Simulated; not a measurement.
Computed with an electronic-structure code, DFT PBE, scalar-relativistic, plane waves, PAW. Settings: cutoff 420 eV, Γ-centred meshes spaced at most about 0.3 Å⁻¹, and about 0.25 Å⁻¹ or finer for metals (2π included), Gaussian smearing. No spin polarisation.

These are static total energies at zero pressure.

Two relaxed structures of CdHg2Se3:

A.

```yaml
crystal:
  lattice:
    - [4.41310, 0.00000, 0.00000]
    - [-2.20655, 3.82186, 0.00000]
    - [0.00000, 0.00000, 21.62378]
  atoms:
    - { symbol: Cd, position: [0.66667, 0.33333, 0.66610] }
    - { symbol: Cd, position: [0.33333, 0.66667, 0.16610] }
    - { symbol: Hg, position: [0.66667, 0.33333, 0.00057] }
    - { symbol: Hg, position: [0.66667, 0.33333, 0.33279] }
    - { symbol: Hg, position: [0.33333, 0.66667, 0.50057] }
    - { symbol: Hg, position: [0.33333, 0.66667, 0.83279] }
    - { symbol: Se, position: [0.66667, 0.33333, 0.12626] }
    - { symbol: Se, position: [0.66667, 0.33333, 0.45838] }
    - { symbol: Se, position: [0.66667, 0.33333, 0.79089] }
    - { symbol: Se, position: [0.33333, 0.66667, 0.29089] }
    - { symbol: Se, position: [0.33333, 0.66667, 0.62626] }
    - { symbol: Se, position: [0.33333, 0.66667, 0.95838] }
```

B.

```yaml
crystal:
  lattice:
    - [4.41414, 0.00000, 0.00000]
    - [-2.20707, 3.82276, 0.00000]
    - [0.00000, 0.00000, 10.79390]
  atoms:
    - { symbol: Cd, position: [0.00000, 0.00000, 0.00090] }
    - { symbol: Hg, position: [0.66667, 0.33333, 0.66757] }
    - { symbol: Hg, position: [0.33333, 0.66667, 0.33222] }
    - { symbol: Se, position: [0.00000, 0.00000, 0.75167] }
    - { symbol: Se, position: [0.66667, 0.33333, 0.41683] }
    - { symbol: Se, position: [0.33333, 0.66667, 0.08081] }
```

Problem. Which is lower in energy, and by how much?

Solution. They are level within the accuracy (4 meV/atom apart, with B the lower in these runs). A has Cd and Hg ordered on wurtzite sites, space group P6_3mc (No. 186), 30.4 Å³/atom and no gap on its mesh; B has Cd and Hg ordered on zinc blende sites, space group P3m1 (No. 156), 30.4 Å³/atom and no gap. In A, around Cd lie 4 Se at 2.69–2.70 Å; around Hg on its first site lie 4 Se at 2.71–2.72 Å; Se on its first site has 3 Cd at 2.69 Å and 1 Hg at 2.72 Å; 3 more sites not described. In B, Cd is surrounded by 4 Se at 2.69 Å; around Hg on its first site lie 4 Se at 2.71 Å; Se on its first site is surrounded by 1 Cd at 2.69 Å and 3 Hg at 2.71 Å; 3 more sites not described. Both come from invented guesses. Shaken at random and relaxed again, B came back.

The k mesh leaves some 4 meV/atom of noise in the energy of each metallic cell. These runs have no spin–orbit coupling, which can matter for Hg. Cells without such a test can be saddle points.
